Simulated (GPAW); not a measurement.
Here is a GPAW 26.7.0 calculation.

The input run.py:

```python
from ase.dft.bandgap import bandgap
from ase.io import read, write
from ase.units import GPa
from gpaw import GPAW, PW

atoms = read('POSCAR')

calc = GPAW(mode=PW(800),
            xc='mBEEF',
            kpts={'size': (6, 6, 5), 'gamma': True},
            occupations={'name': 'fermi-dirac', 'width': 0.05},
            nbands=33,
            convergence={'density': 1e-05, 'energy': 1e-05},
            maxiter=150,
            txt='gpaw.txt')
atoms.calc = calc
energy = atoms.get_potential_energy()
forces = atoms.get_forces()
stress = atoms.get_stress()
calc.write('gs.gpw')
write('result.traj', atoms)
print(f'Energy: {energy:.6f} eV')
print('Forces (eV/A):')
print(forces.round(4))
print('Stress (GPa):', (stress / GPa).round(3))
print('Fermi level:', round(calc.get_fermi_level(), 4), 'eV')
print(f'Gap: {bandgap(calc)[0]:.4f} eV, direct: {bandgap(calc, direct=True)[0]:.4f} eV')

path = atoms.cell.bandpath('GXMGZRAZ,XR,MA', npoints=60, eps=1e-4)
bs_calc = calc.fixed_density(kpts=path, symmetry='off', nbands=47,
                             convergence={'bands': 'CBM+6.0', 'eigenstates': 1e-6}, txt='bands.txt')
bs = bs_calc.band_structure()
bs.write('bs.json')
print(f'Gap on the path: {bandgap(bs_calc)[0]:.4f} eV')
```

Contents of POSCAR:

```
CuO
1.0
    3.4220509700      0.0000000000      0.0000000000
    0.0000000000      3.4220509700      0.0000000000
    0.0000000000      0.0000000000      4.2604614800
Cu O
2 2
Direct
    0.0000000000      0.5000000000      0.0000000000
    0.5000000000      0.0000000000      0.5000000000
    0.0000000000      0.0000000000      0.2500000000
    0.0000000000      0.0000000000      0.7500000000
```

Potentials or basis: GPAW PAW data sets (gpaw-data 1.2.1), pw.

Launch:

```sh
$ OMP_NUM_THREADS=1 python run.py
```

(1) Predict the band gap along the path.

(2) What does it give for the pressure?

Answers

(1) none (metal or under the smearing width).

(2) -3.4 GPa.

Caveat: with this Cu data set, volumes or pressures lay over 1.5 % or 2 GPa off other programs in two to four cells of ten; the PAW data sets were made with another functional, which shifts forces and pressure a little; the run has no spin polarisation; semilocal functionals often make such compounds metallic where correlation or magnetic order opens a gap, which also shifts bond lengths.

Cost: the mBEEF band structure behind this (4 atoms in its input) needed 8.1 min of wall time on one thread of Arm Neoverse V1. The host was shared with other jobs.
